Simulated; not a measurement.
# Ca3Zr3N2: a bulk modulus from differences

The cell was found from a proposed guess, not taken from experiment.

Level of theory: DFT PBE, scalar-relativistic, plane waves, PAW. The final run on the 8-atom cell used 420 eV, a Γ-centred 12×12×2 mesh, 0.10 eV smearing and no spin polarisation.

```
Ca Zr N
1.0
     3.45316    0.00000    0.00000
    -1.72658    2.99052    0.00000
     0.00000    0.00000   17.29909
Ca Zr N
3 3 2
Direct
  0.66667 0.33333 0.30843
  0.33333 0.66667 0.69157
  0.00000 0.00000 0.50000
  0.00000 0.00000 0.00000
  0.33333 0.66667 0.13615
  0.66667 0.33333 0.86385
  0.33333 0.66667 0.92240
  0.66667 0.33333 0.07760
```

The cell was set to several volumes, with shape and atoms relaxed at each where symmetry leaves them free. Pressure is positive in compression, and energies count from the lowest row. No row has a gap on its mesh.

```tsv
row	V (Å³/atom)	P (GPa)	ΔE (meV/atom)
1	19.651	9.41	72.4
2	20.321	?	?
3	20.991	4.08	16.2
4	21.660	1.89	3.8
5	22.330	0.01	0.0
6	23.000	-1.58	3.4
7	23.670	-2.91	12.9
8	24.563	-4.29	33.3
```

Task: Find B = −V·ΔP/ΔV from rows 4 and 6 and from rows 1 and 3, and from the two its slope B′ and its value B0 at zero pressure.

Result: Rows 4 and 6 give −(21.660 + 23.000)/2 × (-1.58 − (1.89))/(23.000 − 21.660) = 57.8 GPa at a mean pressure of 0.15 GPa. Rows 1 and 3 give −(19.651 + 20.991)/2 × (4.08 − (9.41))/(20.991 − 19.651) = 80.8 GPa at a mean pressure of 6.75 GPa. So B′ = (80.8 − 57.8)/(6.75 − (0.15)) = 3.48 and B0 = 57.8 − 3.48 × (0.15) = 57.3 GPa. A third-order Birch–Murnaghan fit to all the energies gives B0 = 57.0 GPa and B′ = 4.4.

Task: Estimate the pressure and energy of row 2.

Result: From row 5, V0 = 22.330 × (1 + (0.01)/57.3) = 22.334 Å³/atom. Murnaghan's form P = (B0/B′)·[(V0/V)^B′ − 1] gives (57.3/3.48) × [(22.334/20.321)^3.48 − 1] = 6.41 GPa; the computed pressure is 6.60 GPa, so the estimate is off by -0.19 GPa. The work of compression from row 3, with the mean of the two pressures, gives ΔE = 16.2 + (6.41 + 4.08)/2 × (20.991 − 20.321)/160.2 × 1000 = 38.1 meV/atom (1 eV/Å³ = 160.2 GPa); the computed value is 38.6 meV/atom.

All volumes keep the k mesh of the relaxed cell. A later test with randomly moved atoms came back to the same energy, though modes that don't fit the test's cell weren't probed.

Wall time of the runs with 8 atoms in the input, where recorded: PBE cell relaxation (2 runs), 19 s to 2.2 min each; PBE fixed-volume relaxation (7 runs), 97 s to 3 min each. They ran on one thread of Intel Xeon at 2.7 GHz. Launch command: `dft run input.yaml --threads 1 --pin off --max-ram 2560MiB --backend cpu --events-out ev --progress --plain --runs-dir out`. This isn't a like-for-like benchmark. The hosts were shared, and the program was a development build.
